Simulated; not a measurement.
Energy, volume and coordination in BeSe5

Method: DFT PBE, scalar-relativistic, plane waves, PAW. Settings: cutoff 420 eV, Γ-centred meshes spaced at most about 0.3 Å⁻¹, and about 0.25 Å⁻¹ or finer for metals (2π included), Gaussian smearing. No spin polarisation.

Temperature and zero-point effects are left out. Rows are sorted by volume; energies count from the lowest form computed. Coordination counts Se atoms around Be (those within 1.25 times the shortest such distance or 1.15 times the sum of covalent radii, 1.27 where that leaves under three; a plus sign parts nearer from farther groups; the shortest distance is added where it exceeds 1.18 times the sum of covalent radii).

```
row    form    source  atoms        coordination  V (Å³/atom)  gap on mesh (eV)  ΔE (meV/atom)
  1  P4/mmm  invented      6     Be 8 from 2.6 Å         19.8                 0            283
  2   P-62m  invented      6                Be 6         20.4                 0              ?
  3   F-43m  invented      6    Be 16 from 3.3 Å         21.1                 0            808
  4    R-3m  invented      6                Be 6         21.2                 0              0
  5  P6/mmm  invented      6    Be 18 from 4.0 Å         26.6                 0            637
  6  P6/mmm  invented      6  Be 6+18 from 4.6 Å         33.1                 0            435
```

The cell of row 2:

```
CELL_PARAMETERS angstrom
6.42986 0.00000 0.00000
-3.21493 5.56843 0.00000
0.00000 0.00000 3.41819
ATOMIC_POSITIONS crystal
Be 0.00000 0.00000 0.50000
Se 0.33333 0.66667 0.50000
Se 0.00000 0.73735 0.00000
Se 0.73735 0.00000 0.00000
Se 0.26265 0.26265 0.00000
Se 0.66667 0.33333 0.50000
```

Q: How far above the lowest form does the open row lie?

A: 130 meV/atom, which puts it above row 4 and below row 1. Counting Se atoms around Be, row 2 and the lowest form (row 4) both have Be 6. The lowest form (row 4) holds Se–Se nets (shortest 2.60 Å); in row 2 the shortest Se–Se distance is 2.93 Å, near bonding range too.

An observed structure of this formula, if there is one, may be missing.

Weakly bound directions are ill-defined at this level, which has no dispersion term (P4/mmm), and this can change margins and order among such cells. Be atoms have no neighbour within bonding distance in P6/mmm at 26.6 Å³/atom, F-43m, so such a cell has in effect fallen apart. Even the lowest of the cells shown lies +0.18 eV/atom against the elements. Cells relaxed within their symmetry can be saddle points. Some structure types and database cells were kept out of the candidates from the start, so a known form may be missing.

Contact between Be and Se separates the low-energy cells from the high ones: the two six-coordinate forms are lowest, P4/mmm follows, and the three forms without Be–Se bonds are highest. Density doesn't set the order, since the lowest form is not the most compact. The likely reason is the strong, polar Be–Se bond, which the high-lying cells give up. Equal coordination still leaves 130 meV/atom between rows 2 and 4, so the selenium framework and the arrangement around Be probably matter too.

The zero gaps are at odds with ordinary valence rules, by which Be²⁺ with polyselenide chains, or BeSe beside elemental selenium, would be semiconducting. Small, symmetric cells probably prevent selenium from forming short two-centre bonds and leave stretched, delocalised contacts with partly filled antibonding bands. Be also favours tetrahedral surroundings, as in BeSe. Because BeSe is itself strongly bound relative to the elements, decomposition into BeSe and selenium should be even more favourable than decomposition into the elements.
